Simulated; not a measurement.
Theory: DFT PBE, scalar-relativistic, plane waves, PAW. Cutoff 420 eV, Γ-centred meshes of about 0.25 Å⁻¹ or finer for metals and 0.3 Å⁻¹ for insulators (2π included), Gaussian smearing. No spin polarisation.

These are static total energies at zero pressure.

Two forms of Ge₂TeO₄ were relaxed alike.

A.

```cif
data_structure
_symmetry_space_group_name_H-M 'I4/mmm'
_symmetry_Int_Tables_number 139
_cell_length_a 7.2672
_cell_length_b 7.2672
_cell_length_c 5.7606
_cell_angle_alpha 90.000
_cell_angle_beta 90.000
_cell_angle_gamma 90.000
_cell_volume 304.23
loop_
_atom_site_label
_atom_site_type_symbol
_atom_site_symmetry_multiplicity
_atom_site_Wyckoff_symbol
_atom_site_fract_x
_atom_site_fract_y
_atom_site_fract_z
_atom_site_occupancy
Ge1 Ge 4 d 0.00000 0.50000 0.25000 1
Te1 Te 2 a 0.00000 0.00000 0.00000 1
O1 O 8 i 0.82172 0.50000 0.50000 1
```

B.

```cif
data_structure
_symmetry_space_group_name_H-M 'P6_322'
_symmetry_Int_Tables_number 182
_cell_length_a 5.5752
_cell_length_b 5.5752
_cell_length_c 9.3681
_cell_angle_alpha 90.000
_cell_angle_beta 90.000
_cell_angle_gamma 120.000
_cell_volume 252.17
loop_
_atom_site_label
_atom_site_type_symbol
_atom_site_symmetry_multiplicity
_atom_site_Wyckoff_symbol
_atom_site_fract_x
_atom_site_fract_y
_atom_site_fract_z
_atom_site_occupancy
Ge1 Ge 4 f 0.66667 0.33333 0.93890 1
Te1 Te 2 b 0.00000 0.00000 0.25000 1
O1 O 6 g 0.58416 0.58416 0.00000 1
O2 O 2 c 0.66667 0.33333 0.75000 1
```

Question: Which is lower in energy, and by how much?

Answer: B is lower, by 13 meV/atom. A has space group I4/mmm (No. 139), 21.7 Å³/atom and no gap on its mesh; B has space group P6_322 (No. 182), 18.0 Å³/atom and no gap. Counting O atoms around Ge and Te (those within 1.25 times the shortest such distance or 1.15 times the sum of covalent radii, 1.27 where that leaves under three; a plus sign parts nearer from farther groups; the shortest distance is added where it exceeds 1.18 times the sum of covalent radii), A has Ge 4, Te 4 and B has Ge 4, Te 9+6 from 3.2 Å. The denser one is the lower, and pressure would at first widen the difference. In A, around Ge lie 4 O at 1.94 Å; Te has 4 O at 2.34 Å; O is surrounded by 2 Ge at 1.94 Å and 1 Te at 2.34 Å. In B, around Ge lie 4 O at 1.77 Å, 4 Ge at 3.42–3.54 Å and 3 Te at 3.67 Å; Te is surrounded by 9 O at 3.22–3.30 Å and 6 Ge at 3.67 Å (long against covalent radii, as for large ions); around O on a site of symmetry 2 lie 2 Ge at 1.77 Å, 6 O at 2.88–2.90 Å and 2 Te at 3.30 Å; 1 more site not described. Both come from trial cells of a structure search, whose lowest cell (P1, 25.2 Å³/atom) lies 0.30 eV/atom below the lower of the two.

The k mesh leaves some 4 meV/atom of noise in the energy of each metallic cell. These runs have no spin–orbit coupling, which can matter for Te. The zero gap of I4/mmm may come from the functional, which often closes small gaps. A magnetic state wasn't ruled out in cells without spin, among them P6_322. Cells relaxed within their symmetry can be saddle points. Some types were kept out of the candidates beforehand, so the set may lack a known form.

Cost: of two of the runs behind this (PBE cell relaxation; inputs of 7 to 14 atoms), the shorter needed 84 s of wall time and the longer 95 s, on one thread of Intel Xeon 6975P-C (Granite Rapids). Launch command: `dft run input.yaml --threads 1 --pin off --max-ram 2560MiB --backend cpu --events-out ev --progress --plain --runs-dir out`. The hosts were shared with other jobs. The program was a development build.
